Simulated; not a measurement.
**InBSe₃, a known structure type with other elements, at an estimated volume**

```
In B Se
1.0
     3.23573    5.60445    0.00000
    -3.23573    5.60445    0.00000
     0.00000    0.00000    6.52569
In B Se
1 1 3
Direct
  0.33330 0.33340 0.49990
  0.00000 0.00000 0.33820
  0.00000 0.66010 0.23403
  0.33990 0.00000 0.23403
  0.66010 0.33990 0.23403
```

Single point with PBE, no spin polarisation. Cutoff 420 eV, PAW datasets, 6×6×5 Γ-centred k mesh, fermi-dirac filling (width 0.0982 eV).

Problem. What happens at the Fermi level?

Solution. It is a metal, with about 7 states/eV a cell as the mean within 0.25 eV of the Fermi level, mostly Se p (72 %).

Problem. What do density and ELF say about some of the short contacts?

Solution. B–Se at 2.30 Å: least valence density 0.52 e/Å³ and ELF 0.85 there. In–Se at 2.75 Å: least valence density 0.32 e/Å³ and ELF 0.36 there. These are pseudo-fields; inside the PAW spheres they differ from the all-electron ones.

Problem. Which element gives electrons and which takes them?

Solution. Bader charges in e: In +0.74, B +0.29, Se -0.34. In the mean In gives up most and Se takes most.

Problem. Is it stable against the elements?

Solution. 0.57 eV an atom against the elements' usual phases (free molecules for gases, crystals otherwise, with no correction for O₂ or N₂), so at this geometry it isn't bound against them. Relaxing would lower it.

Origin: a known structure type with other elements, at an estimated volume, so it need not be a known compound. Caveats: the exchange-correlation potential is rough where the density is thin; many states at the Fermi level without spin polarisation, so a magnetic state may lie lower; atoms or cell far from equilibrium.

Time and hardware: the run behind this (5 atoms in its input) took 1.8 min (wall time) on one thread (processor not recorded). The program was a development build.
